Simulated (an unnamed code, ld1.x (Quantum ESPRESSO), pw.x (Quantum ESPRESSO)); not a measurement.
# From atom to crystal: TM potential for Ru (Z = 44)

```
Element                 : Ru
Generator               : ld1.x (Quantum ESPRESSO) 7.5
Type                    : norm-conserving Troullier–Martins (Kleinman–Bylander form)
Functional              : PBE
Relativity              : scalar-relativistic
Frozen core             : [Kr]
Valence charge          : 8
Reference configuration : 4d7 5s1 5p0
Partial waves           : 5s (bound): rc 2.30 bohr; 5p (bound, empty): rc 4.20 bohr; 4d (bound): rc 1.40 bohr; 4f channel at 0.88 Ry: rc 3.65 bohr
Local potential         : all-electron potential smoothed inside 3.10 bohr (lloc = -2)
Core correction         : Bessel-smoothed model core inside 1.15 bohr
```

Crystal test: fcc Ru in pw.x 7.5, no spin, 15³ k-points, Fermi–Dirac smearing 0.01 Ry, cutoffs 85/340 Ry. The reference is all-electron LAPW (unnamed code) with the same functional, mesh and smearing; V0 and B0 come from Birch–Murnaghan fits to the pressures at five volumes. Errors are pseudo minus all-electron; Δ is the rms difference of the E(V) curves that follow from these fits, minima aligned, over ±6 % about the mean V0. Mesh and smearing are coarse, so the numbers serve the comparison and aren't converged zero-temperature values; the lattice is a test structure that the element need not adopt.

All-electron: a0 = 3.812 Å (V0 = 13.85 Å³/atom), B0 = 303.1 GPa.

Problem. How far does the potential miss the all-electron equation of state?

Solution. mean pressure error (GPa): +15.91. The pressure does not cross zero within the volumes sampled, so no fit is given. The largest radius (4.20 bohr) exceeds half the bond length (2.54 bohr), so the spheres overlap, which is one possible source of error among others. This is a poor potential for the solid. Atomic configuration tests: 1 of 7 tests not solved or not reliable.

```
V (Å³/atom)  P all-electron (GPa)  P pseudo (GPa)
     13.123                 18.67           37.44
     13.469                  9.10           26.29
     13.814                  0.83           16.60
     14.159                 -6.32            8.17
     14.505                -12.49            0.84
```

Problem. At the middle volume, how do free energy and pressure move when the wave cutoff is lowered (ecutrho kept at four times it)?

Solution.

```
cutoff (Ry)  shift of F (meV/atom)  shift of P (GPa)
         38                +2102.1            -98.49
         51                 +209.6            -15.79
         68                   +3.1             -0.51
```

The run at the middle volume (120 k-points, 7 iterations) took about 13 s on one core of a shared host (Neoverse-V2, 96 threads, 742 GiB, load 41).
